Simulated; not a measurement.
**Two states of Co**

```
CELL_PARAMETERS angstrom
0.00167 1.76062 1.76198
1.76173 0.00574 1.75791
1.76206 1.75688 0.00540
ATOMIC_POSITIONS crystal
Co 0.96673 0.08763 0.03726
```

The numbers come from plane-wave PAW DFT: r2SCAN, 500 eV, 9×9×9 Γ-centred k points, fermi-dirac occupations (width 0.1 eV). Nothing was relaxed.

State A: Co1 up (collinear spin). State B: no moments (no spin polarisation).

Q: Compare the two self-consistent states.

A: State A is lower by 581.4 meV an atom at zero smearing; in free energy at this smearing B lies +550.0 meV an atom from A.

| state | free energy (meV/atom) | largest moment in a small sphere (μB) | net moment (μB/cell) | gap on mesh (eV) | pressure (GPa) | largest force (eV/Å) |
| --- | --- | --- | --- | --- | --- | --- |
| A | 0.0 | 1.98 | 1.87 | metal | -0.2 | 0.00 |
| B | 550.0 | 0.00 | 0.00 | metal | -20.1 | 0.00 |

Origin: a cell with some sites substituted, so it need not be a known compound. Caveats: the k mesh is coarse if the cell is a metal; atoms or cell far from equilibrium.

Timing: of two timed runs behind this, the shorter needed 11 s of wall time and the longer 20 s, on one thread (processor not recorded). The program was a development build.
